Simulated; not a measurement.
## ZnCd3O4: rattling a relaxed structure

It was reached by relaxing an invented guess, and it needn't be the stable form of this composition.

Theory: DFT PBE, scalar-relativistic, plane waves, PAW. Settings: cutoff 420 eV, Γ-centred mesh 10×10×4 on the computed 8-atom cell, Gaussian smearing of 0.10 eV; no spin polarisation.

The cell below (8 atoms, space group P-4m2 (No. 115)) is relaxed within its symmetry.

```xyz
8
Lattice="3.5171 0.0000 0.0000 0.0000 3.5171 0.0000 0.0000 0.0000 10.1021" Properties=species:S:1:pos:R:3 pbc="T T T"
Zn    1.7586    1.7586    0.0000
Cd    0.0000    0.0000    7.7463
Cd    0.0000    0.0000    2.3558
Cd    1.7586    1.7586    5.0510
O     1.7586    0.0000    9.0968
O     0.0000    1.7586    1.0053
O     1.7586    0.0000    3.7030
O     0.0000    1.7586    6.3991
```

For the test it was strained at random (σ = 1.5 % a component), the atoms were moved at random (σ = 0.15 Å), and all was relaxed again on a coarse 6×6×2 mesh (in the run’s order of axes) with 0.20 eV smearing, with no symmetry imposed.

**Question.** Does it come back?

**Answer.** It returns, within 1 meV/atom of the unmoved cell on that mesh and with the same symmetry when read at 0.1 Å (P1 at 0.01 Å, so small strains and shifts remain). So it is stable against the distortions that fit this cell and that this random move excites. Modes that don't fit the cell aren't tested.

Wall-clock times with 8 atoms in the input, where recorded: PBE single point, 8.3 s; PBE cell relaxation (2 runs), 2 to 3.3 min each. They ran on one thread of Intel Xeon at 2.7 GHz. Launch command: `dft run input.yaml --threads 1 --pin off --max-ram 2560MiB --backend cpu --events-out ev --progress --plain --runs-dir out`. This isn't a like-for-like benchmark. The hosts were shared, so the times are rough. The program was a development build.
